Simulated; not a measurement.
Space group F-43m (No. 216). a = 4.876 Å, b = 4.876 Å, c = 4.876 Å, α = 90.00°, β = 90.00°, γ = 90.00°
| atom | site | symmetry | x | y | z |
| --- | --- | --- | --- | --- | --- |
| Be | 4d | -43m | 0.2500 | 0.2500 | 0.7500 |
| S | 4b | -43m | 0.5000 | 0.0000 | 0.0000 |

Equation of state of this BeS structure (not necessarily the ground state), with shape and atoms relaxed at each volume where symmetry leaves them free. All numbers below come from DFT PBE, scalar-relativistic, plane waves, PAW.

Plane waves to 420 eV, a k mesh through Γ of 8×8×8 on the computed 2-atom cell and Gaussian smearing (0.02 eV); no spin polarisation.

```tsv
V (Å³/atom)	E − E(largest V) (meV/atom)	P (GPa)	gap on mesh (eV)
12.752	38.19	15.13	2.83
13.187	3.60	10.48	2.92
13.622	-19.27	6.47	3.00
14.056	-32.02	3.01	3.08
14.491	-36.01	0.01	3.15
14.926	-32.42	-2.59	3.21
15.361	-22.26	-4.84	3.26
15.940	0.00	-7.38	3.33
```

Q: Fit a third-order Birch–Murnaghan equation, E = E0 + (9V0B0/16)·[(x − 1)³B0' + (x − 1)²(6 − 4x)] with x = (V0/V)^(2/3), to E(V).

A: V0 = 14.49 Å³/atom, B0 = 93 GPa, B0' = 3.8.

The cell was reached from a generator's guess, though it ends in a space group that the Crystallography Open Database lists for this formula.

Time and hardware: one of the runs behind this, the PBE cell relaxation (2 atoms in its input), took 3.6 s on one thread of Arm Neoverse N1, with a peak memory of 0.27 GiB. Launch command: `dft run input.yaml --threads 1 --pin off --max-ram 2560MiB --backend cpu --events-out ev --progress --plain --runs-dir out`. The host was shared, and the program was a development build.
